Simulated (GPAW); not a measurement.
A run of GPAW 26.7.0 is set up as follows.

File run.py:

```python
from ase import Atoms
from ase.dft.bandgap import bandgap
from ase.io import write
from gpaw import GPAW, PW
from gpaw.response.df import DielectricFunction

atoms = Atoms(['Ag', 'Au'],
              cell=[[0.0, 2.5310321846, 2.5310321846],
                    [2.5310321846, 0.0, 2.5310321846],
                    [2.5310321846, 2.5310321846, 0.0]],
              scaled_positions=[[0.5, 0.5, 0.5],
                                [0.0, 0.0, 0.0]],
              pbc=True)

calc = GPAW(mode=PW(450),
            xc='PBE',
            kpts={'size': (7, 7, 7), 'gamma': True},
            occupations={'name': 'fermi-dirac', 'width': 0.05},
            nbands=27,
            convergence={'density': 1e-06},
            maxiter=150,
            txt='gpaw.txt')
atoms.calc = calc
energy = atoms.get_potential_energy()
calc.write('gs.gpw')
write('result.traj', atoms)
print(f'Energy: {energy:.6f} eV')
print('Fermi level:', round(calc.get_fermi_level(), 4), 'eV')
print(f'Gap: {bandgap(calc)[0]:.4f} eV, direct: {bandgap(calc, direct=True)[0]:.4f} eV')

dense = calc.fixed_density(kpts={'size': (22, 22, 22), 'gamma': True},
                           nbands=40, convergence={'bands': 34, 'eigenstates': 1e-7},
                           update_fermi_level=True, txt='dense.txt')
dense.write('dense.gpw', mode='all')

df = DielectricFunction('dense.gpw', frequencies={'type': 'nonlinear', 'domega0': 0.05, 'omega2': 10},
                        eta=0.1, ecut=50, nbands=34, rate='eta', txt='df.txt')
for direction in ['x']:
    df.get_dielectric_function(xc='RPA', direction=direction, filename=f'df_{direction}.csv')
```

Potentials or basis: GPAW PAW data sets (gpaw-data 1.2.1), pw.

Launch:

```console
$ OMP_NUM_THREADS=1 python run.py
```

Estimate the band gap on the k mesh.

none (metal or under the smearing width).

Dielectric function (mean over the directions given):
| energy (eV) | real part | imaginary part |
| --- | --- | --- |
| 0.88 | -121.00 | 50.73 |
| 1.77 | -26.87 | 6.44 |
| 2.79 | -4.20 | 4.00 |
| 3.69 | -1.38 | 7.96 |
| 4.65 | -2.04 | 7.26 |
| 5.68 | -2.59 | 4.84 |
| 6.55 | -2.13 | 3.69 |
| 7.55 | -1.36 | 3.01 |
| 8.52 | -1.31 | 2.81 |
| 9.47 | -1.15 | 2.17 |
| 10.46 | -0.73 | 1.57 |
| 11.31 | -0.49 | 1.20 |
| 12.30 | -0.15 | 1.03 |
| 13.36 | 0.16 | 0.81 |
| 14.22 | 0.41 | 0.80 |
| 15.26 | 0.55 | 0.88 |
| 16.36 | 0.79 | 0.96 |
| 17.36 | 0.64 | 1.31 |
| 18.58 | 0.46 | 1.10 |
| 19.87 | 0.43 | 0.94 |

Caveat: the intraband term hangs on this k mesh; the long-wavelength limit can be off by several per cent where d states take part; independent-particle spectra lack excitons. Spin-orbit coupling is left out, which matters for the levels of Au.

Run time: the GPAW run behind this (2 atoms in its input) needed 5.7 min on one thread of Arm Neoverse V1. The host was shared with other jobs.
